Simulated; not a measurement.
Computed with an electronic-structure code, DFT PBE, scalar-relativistic, plane waves, PAW. All cells share a 420 eV cutoff and Γ-centred k meshes spaced about 0.3 Å⁻¹ or finer (0.25 for metals, 2π included). No spin polarisation.

Temperature and zero-point effects are left out.

Two relaxed structures of GeMo₃Pt:

A.

```
Ge Mo Pt
1.0
     6.30115    0.00000    0.00000
    -3.15057    5.45695    0.00000
     0.00000    0.00000    4.91819
Ge Mo Pt
2 6 2
Direct
  0.00000 0.00000 0.00000
  0.00000 0.00000 0.50000
  0.20338 0.40676 0.25000
  0.79662 0.20338 0.75000
  0.59324 0.79662 0.25000
  0.79662 0.59324 0.75000
  0.20338 0.79662 0.25000
  0.40676 0.20338 0.75000
  0.33333 0.66667 0.75000
  0.66667 0.33333 0.25000
```

B.

```
Ge Mo Pt
1.0
     3.70986    0.00000    0.00000
     0.00000    3.70986    0.00000
     0.00000    0.00000    6.68233
Ge Mo Pt
1 3 1
Direct
  0.00000 0.00000 0.04951
  0.50000 0.00000 0.37242
  0.00000 0.50000 0.37242
  0.50000 0.50000 0.03952
  0.50000 0.50000 0.65460
```

Task: Which is lower in energy, and by how much?

Result: A is lower, by 16 meV/atom. A has space group P6_3/mmc (No. 194), 16.9 Å³/atom and no gap on its mesh; B has space group P4mm (No. 99), 18.4 Å³/atom and no gap. Counting Mo or Pt atoms around Ge (for each partner element, those within 1.25 times its shortest distance or 1.15 times the sum of covalent radii, where it is the nearest in units of that sum or under 1.3), A has Ge 6 and B has Ge 8. A holds Ge–Ge chains (shortest 2.46 Å); in B the shortest Ge–Ge distance is 3.71 Å. The denser one is the lower, and pressure would at first widen the difference. Even the lower one lies +0.36 eV/atom against the reference forms of the elements (uncorrected), so neither is stable at this level. Both come from trial cells of a structure search, whose lowest cell (P6_3/m, 16.5 Å³/atom) lies 107 meV/atom below the lower of the two.

For metals, differences of a few meV/atom aren't resolved. Spin–orbit coupling, which can matter for Pt, is left out. Trial moments fell under 0.15 μB along the way in P6_3/mmc and P4mm; another start might hold them. With atoms moved at random, A (by 107 meV/atom) fell into a lower structure. B had no clear such test and can be a saddle point. Some structure types and database cells were kept out of the candidates from the start, so a known form may be missing.

Wall-clock times, where recorded: PBE single point (2 runs, 5 to 10 atoms), 42 to 60 s each on one thread; PBE cell relaxation (3 runs, 5 to 10 atoms), 2.1 to 3.4 min each on one thread; PBE phonon run, 12 min on 3 threads. They ran on Intel Xeon at 2.7 GHz. Launch command of the longest: `dft run input.yaml --threads 3 --pin off --max-ram 7680MiB --backend cpu --events-out ev --progress --plain --runs-dir out`. The times give a sense of scale, and aren't a controlled comparison. The hosts were shared with other jobs. The program was a development build.
